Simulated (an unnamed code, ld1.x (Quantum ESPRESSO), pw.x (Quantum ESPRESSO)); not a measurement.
## From atom to crystal: TM potential for hydrogen (H)

H (Z = 1), norm-conserving Troullier–Martins (Kleinman–Bylander form), made with ld1.x (Quantum ESPRESSO) 7.5 (PBE, scalar-relativistic). Core none, reference 1s1. Waves: 1s (bound): rc 1.35 bohr; 2p channel at 0.05 Ry: rc 1.40 bohr. Local part: all-electron potential smoothed inside 1.35 bohr (lloc = -1). Core correction: none.

Atomic tests: cutoffs needed: 18 Ry and 35 Ry (the cutoffs (Ry, on a coarse ladder) from which the occupation-weighted sum of valence levels, in a spherical-Bessel basis at the reference potential, stays within 10 and 1 mRy of its value at 400 Ry); ghost test: no extra level below or beside the all-electron valence levels (s, p, d, f tested) (spherical-Bessel basis up to 400 Ry, 20 bohr box).

Crystal test: bcc H in pw.x 7.5, no spin, 18³ k-points, Fermi–Dirac smearing 0.01 Ry, cutoffs 45/180 Ry. The reference is all-electron LAPW (unnamed code) with the same functional, mesh and smearing; V0 and B0 come from Birch–Murnaghan fits to the pressures at five volumes. Errors are pseudo minus all-electron; Δ is the rms difference of the E(V) curves that follow from these fits, minima aligned, over ±6 % about the mean V0. Mesh and smearing are coarse, so the numbers serve the comparison and aren't converged zero-temperature values; the lattice is a test structure that the element need not adopt.

All-electron: a0 = 1.811 Å (V0 = 2.97 Å³/atom), B0 = 107.8 GPa.

How far does the potential miss the all-electron equation of state?

mean pressure error (GPa): +0.34; a0 (Å): 1.813; a0 error (%): +0.11; B0 error (%): -0.5; Δ (meV/atom): 0.2.

```json
{"V (Å³/atom)": "2.881", "P all-electron (GPa)": "3.34", "P pseudo (GPa)": "3.70"}
{"V (Å³/atom)": "2.957", "P all-electron (GPa)": "0.38", "P pseudo (GPa)": "0.73"}
{"V (Å³/atom)": "3.033", "P all-electron (GPa)": "-2.27", "P pseudo (GPa)": "-1.93"}
{"V (Å³/atom)": "3.109", "P all-electron (GPa)": "-4.64", "P pseudo (GPa)": "-4.32"}
{"V (Å³/atom)": "3.185", "P all-electron (GPa)": "-6.78", "P pseudo (GPa)": "-6.47"}
```

At the middle volume, how do free energy and pressure move when the wave cutoff is lowered (ecutrho kept at four times it)?

```json
{"cutoff (Ry)": "20", "shift of F (meV/atom)": "+98.8", "shift of P (GPa)": "-10.83"}
{"cutoff (Ry)": "27", "shift of F (meV/atom)": "+22.0", "shift of P (GPa)": "-4.08"}
{"cutoff (Ry)": "36", "shift of F (meV/atom)": "+1.9", "shift of P (GPa)": "-0.78"}
```

The run at the middle volume (195 k-points, 3 iterations) took about 1.1 s on one core of a shared host (Neoverse-V1, 32 threads, 247 GiB, load 24).
